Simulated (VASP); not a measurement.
# Ga2AsP (R3m) in VASP: settings compared, part 2 of 2

VASP 6.6.1. The steps go on from the part before.

### Step 3. Single point, LDA

File INCAR:

```
SYSTEM = Ga2AsP
PREC     = Accurate       ! precision mode
ENCUT    = 520            ! plane-wave cutoff, eV
EDIFF    = 1E-6           ! SCF threshold, eV
ISMEAR   = 0              ! smearing method
SIGMA    = 0.01           ! smearing width, eV
LREAL    = .FALSE.        ! projectors in reciprocal space
LASPH    = .TRUE.         ! aspherical terms in the spheres
NELM     = 100            ! most SCF steps
ALGO     = Fast           ! electronic algorithm
ISIF     = 2              ! what is computed and relaxed
LWAVE    = .FALSE.        ! write WAVECAR
LCHARG   = .FALSE.        ! write CHGCAR
GGA      = CA             ! functional
NBANDS   = 26             ! bands
```

File KPOINTS:

```
Automatic mesh
0
G
  8 8 8
  0 0 0
```

File POSCAR:

```
Ga2AsP
1.0
    1.9649260703      1.1344505956      6.4199613415
   -1.9649260703      1.1344505956      6.4199613415
    0.0000000000     -2.2689011913      6.4199613415
P As Ga
1 1 2
Direct
   -0.0000505146     -0.0000505146     -0.0000505146
    0.5001237222      0.5001237222      0.5001237222
    0.6273892173      0.6273892173      0.6273892173
    0.1225375751      0.1225375751      0.1225375751
```

Potentials or basis: VASP PAW LDA potentials, release 64 (P, As, Ga_d).

On the command line:

```
$ cat potpaw_LDA.64/P/POTCAR potpaw_LDA.64/As/POTCAR potpaw_LDA.64/Ga_d/POTCAR > POTCAR
$ mpirun -np 1 vasp_std > vasp.out
```

OUTCAR:

```text
SYSTEM = Ga2AsP
   PREC = Accurate
   ENCUT = 520
   EDIFF = 1E-6
   ISMEAR = 0
   LREAL = .FALSE.
   LASPH = .TRUE.
   NELM = 100
   ISIF = 2
   GGA = CA

 ion  position               nearest neighbor table
   1  1.000  1.000  1.000-   4 2.36   3 2.39   3 2.39   3 2.39
   2  0.500  0.500  0.500-   4 2.42   4 2.42   4 2.42   3 2.45
   3  0.627  0.627  0.627-   1 2.39   1 2.39   1 2.39   2 2.45
   4  0.123  0.123  0.123-   1 2.36   2 2.42   2 2.42   2 2.42

  LATTYP: Found a trigonal (rhomboedric) cell.
 ALAT       =     6.8090980491
 COS(alpha) =     0.8334505321

  Lattice vectors:

 A1 = (   1.9649260703,   1.1344505956,   6.4199613415)
 A2 = (  -1.9649260703,   1.1344505956,   6.4199613415)
 A3 = (   0.0000000000,  -2.2689011913,   6.4199613415)

Analysis of symmetry for initial positions (statically):
=====================================================================
 Subroutine PRICEL returns:
 Original cell was already a primitive cell.

 Routine SETGRP: Setting up the symmetry group for a
 trigonal (rhombohedral) supercell.

 Subroutine GETGRP returns: Found  6 space group operations
 (whereof  6 operations were pure point group operations)
 out of a pool of 12 trial point group operations.

The static configuration has the point symmetry C_3v.

Analysis of symmetry for dynamics (positions and initial velocities):
=====================================================================
 Subroutine PRICEL returns:
 Original cell was already a primitive cell.

 Routine SETGRP: Setting up the symmetry group for a
 trigonal (rhombohedral) supercell.

 Subroutine GETGRP returns: Found  6 space group operations
 (whereof  6 operations were pure point group operations)
 out of a pool of 12 trial point group operations.

The dynamic configuration has the point symmetry C_3v.

 Subroutine INISYM returns: Found  6 space group operations
 (whereof  6 operations are pure point group operations),
 and found     1 'primitive' translations

----------------------------------------------------------------------------------------

                                     Primitive cell

  volume of cell :      85.8649

  direct lattice vectors                    reciprocal lattice vectors
     1.964926070  1.134450596  6.419961341     0.254462500  0.146913993  0.051921393
    -1.964926070  1.134450596  6.419961341    -0.254462500  0.146913993  0.051921393
     0.000000000 -2.268901191  6.419961341     0.000000000 -0.293827986  0.051921393

  length of vectors
     6.809098049  6.809098049  6.809098049     0.298380154  0.298380154  0.298380154

  position of ions in fractional coordinates (direct lattice)
     0.999949485  0.999949485  0.999949485
     0.500123722  0.500123722  0.500123722
     0.627389217  0.627389217  0.627389217
     0.122537575  0.122537575  0.122537575

  ion indices of the primitive-cell ions
   primitive index   ion index
                 1           1
                 2           2
                 3           3
                 4           4

----------------------------------------------------------------------------------------

 KPOINTS: Automatic mesh

Automatic generation of k-mesh.
 Grid dimensions read from file:
 generate k-points for:    8    8    8

 Generating k-lattice:

  Cartesian coordinates                     Fractional coordinates (reciprocal lattice)
     0.031807812  0.018364249  0.006490174     0.125000000  0.000000000  0.000000000
    -0.031807812  0.018364249  0.006490174     0.000000000  0.125000000  0.000000000
     0.000000000 -0.036728498  0.006490174     0.000000000  0.000000000  0.125000000

  Length of vectors
     0.037297519  0.037297519  0.037297519

  Shift w.r.t. Gamma in fractional coordinates (k-lattice)
     0.000000000  0.000000000  0.000000000

 Subroutine IBZKPT returns following result:
 ===========================================

 Found     65 irreducible k-points:

 Following reciprocal coordinates:
            Coordinates               Weight
  0.000000  0.000000  0.000000      1.000000
  0.125000  0.000000 -0.000000      6.000000
  0.250000  0.000000 -0.000000      6.000000
  0.375000  0.000000 -0.000000      6.000000
  0.500000  0.000000 -0.000000      3.000000
  0.125000  0.125000 -0.000000      6.000000
[... 16 lines left out ...]
  0.250000  0.125000  0.125000      6.000000
  0.375000  0.125000  0.125000      6.000000
 [... further k-points ...]
   k-points           NKPTS =     65   k-points in BZ     NKDIM =     65   number of bands    NBANDS=     26
   number of dos      NEDOS =    301   number of ions     NIONS =      4
   total plane-waves  NPLWV = 157464
   dimension x,y,z NGX =    54 NGY =   54 NGZ =   54
   dimension x,y,z NGXF=   108 NGYF=  108 NGZF=  108
   ions per type =               1   1   2
   NGX,Y,Z   is equivalent  to a cutoff of  13.18, 13.18, 13.18 a.u.
   NGXF,Y,Z  is equivalent  to a cutoff of  26.37, 26.37, 26.37 a.u.
 SYSTEM =  Ga2AsP
   PREC   = accura    normal or accurate (medium, high low for compatibility)
   ISTART =      0    job   : 0-new  1-cont  2-samecut
   ICHARG =      2    charge: 1-file 2-atom 10-const
   ISPIN  =      1    spin polarized calculation?
   LNONCOLLINEAR =      F non collinear calculations
   LSORBIT =      F    spin-orbit coupling
   LASPH  =      T    aspherical Exc in radial PAW
   ENCUT  =  520.0 eV  38.22 Ry    6.18 a.u.  12.66 12.66 12.66*2*pi/ulx,y,z
   NELM   =    100;   NELMIN=  2; NELMDL= -5     # of ELM steps
   EDIFF  = 0.1E-05   stopping-criterion for ELM
   LREAL  =      F    real-space projection
   EDIFFG = 0.1E-04   stopping-criterion for IOM
   NSW    =      0    number of steps for IOM
   IBRION =     -1    ionic relax: 0-MD 1-quasi-New 2-CG
   NFREE  =      0    steps in history (QN), initial steepest desc. (CG)
   ISIF   =      2    stress and relaxation
   ISYM   =      2    0-nonsym 1-usesym 2-fastsym
   POTIM  = 0.5000    time-step for ionic-motion
   TEBEG  =    0.0;   TEEND  =   0.0 temperature during run
   PSTRESS=    0.0 pullay stress
   NELECT =      36.0000    total number of electrons
   NUPDOWN=      -1.0000    fix difference up-down
   EMIN   =  10.00;   EMAX   =-10.00  energy-range for DOS
   EFERMI =   0.00;   METHOD = LEGACY
   ISMEAR =     0;   SIGMA  =   0.01  broadening in eV -4-tet -1-fermi 0-gaus
   EFERMI_NEDOS =   21; number of points for ismear=-14 and -15
   IALGO  =     68    algorithm
   IMIX   =      4    mixing-type and parameters
     AMIX     =   0.40;   BMIX     =  1.00
     AMIX_MAG =   1.60;   BMIX_MAG =  1.00
  volume/ion in A,a.u.               =      21.47       144.86
  Fermi-wavevector in a.u.,A,eV,Ry     =   1.225285  2.315453 20.426750  1.501324
  Thomas-Fermi vector in A             =   2.360329
   LORBIT       =      0    0 simple, 1 ext, 2 COOP (PROOUT), +10 PAW based schemes
   GGA     = CA    functional components
   LHFCALC =     F    Hartree Fock is set to
   AEXX    =    0.0000 exact exchange contribution
   IVDW    =     0    specifies the selected vdW correction
   LEPSILON=     F    determine dielectric tensor
   LRPA    =     F    only Hartree local field effects (RPA)
 non-spin polarized calculation
 RMM-DIIS sequential band-by-band and
 Gauss-broadening in eV      SIGMA  =   0.01
  energy-cutoff  :      520.00
  volume of cell :       85.86
 maximum number of plane-waves:      2346
 NGX is ok and might be reduce to    54
   NGX = 25   NGY = 25   NGZ = 25

 number of electron      36.0000000 magnetization

 Free energy of the ion-electron system (eV)
  ---------------------------------------------------
  ext. energy  EPLUGINS =         0.00000000
  ---------------------------------------------------
  free energy    TOTEN  =       -20.03345304 eV

  energy without entropy =      -20.03345304  energy(sigma->0) =      -20.03345304

 E-fermi :   4.2793     XC(G=0): -10.0230

 val. band max:        4.1910655128   @ k =   0.0000   0.0000   0.0000
 cond. band min:       5.0176161676   @ k =   0.0000   0.0000   0.0000
 fundamental gap:      0.8265506548
 Fermi energy:         4.2792940205

 k-point     1 :       0.0000    0.0000    0.0000
  band No.  band energies     occupation
      1     -10.8265      2.00000
      2     -10.7672      2.00000
      3     -10.7672      2.00000
      4     -10.6971      2.00000
      5     -10.6971      2.00000
      6     -10.6711      2.00000
[... 18 lines left out ...]
     25       8.7581      0.00000
     26      11.8805      0.00000
[... 644 lines left out ...]
      4     -10.7048      2.00000
      5     -10.6916      2.00000
      6     -10.6785      2.00000
[... 18 lines left out ...]
     25      10.3793      0.00000
     26      10.8661      0.00000

 [... further k-points ...]
[... 5 lines left out ...]
  --------------------------------------------------------------------------------------
  -------------------------------------------------------------------------------------
  Total       -1.2726085     -1.2726085     -1.2818983      0.0000000      0.0000000      0.0000000
  in kB      -23.7459707    -23.7459707    -23.9193116      0.0000000      0.0000000      0.0000000
  external PRESSURE =     -23.8037510 kB  Pullay stress =       0.0000000 kB

 VOLUME and BASIS-vectors are now :
 -----------------------------------------------------------------------------
  energy-cutoff  :      520.00
  volume of cell :       85.86
      direct lattice vectors                 reciprocal lattice vectors
     1.964926070  1.134450596  6.419961341     0.254462500  0.146913993  0.051921393
    -1.964926070  1.134450596  6.419961341    -0.254462500  0.146913993  0.051921393
     0.000000000 -2.268901191  6.419961341     0.000000000 -0.293827986  0.051921393

 POSITION                                       TOTAL-FORCE (eV/Angst)
 -----------------------------------------------------------------------------------
      0.00000     -0.00000     19.25891         0.000000     -0.000000      0.007219
      0.00000     -0.00000      9.63232         0.000000      0.000000     -0.005688
      0.00000     -0.00000     12.08344         0.000000     -0.000000      0.017394
      0.00000     -0.00000      2.36006         0.000000      0.000000     -0.018925
 -----------------------------------------------------------------------------------
    total drift:                                0.000000      0.000000      0.000016

  FREE ENERGIE OF THE ION-ELECTRON SYSTEM (eV)
  ---------------------------------------------------
  free  energy   TOTEN  =       -20.0334530395 eV

  energy  without entropy=      -20.0334530395  energy(sigma->0) =      -20.03345304
```

Run time: 5.1 min. Hardware: 1 thread of Intel Xeon 6975P-C (Granite Rapids), shared host; peak memory 0.38 GiB.

What came out:

* Free energy: -20.0335 eV
* Pressure: -2.4 GPa
* Largest force: 0.019 eV/Å
* Band gap on the k mesh: 0.83 eV, direct

Forces in eV/Å, atoms in the order of the input:
```
P    0.000  0.000  0.007
As   0.000  0.000 -0.006
Ga   0.000  0.000  0.017
Ga   0.000  0.000 -0.019
```

A k mesh can miss the band edges.
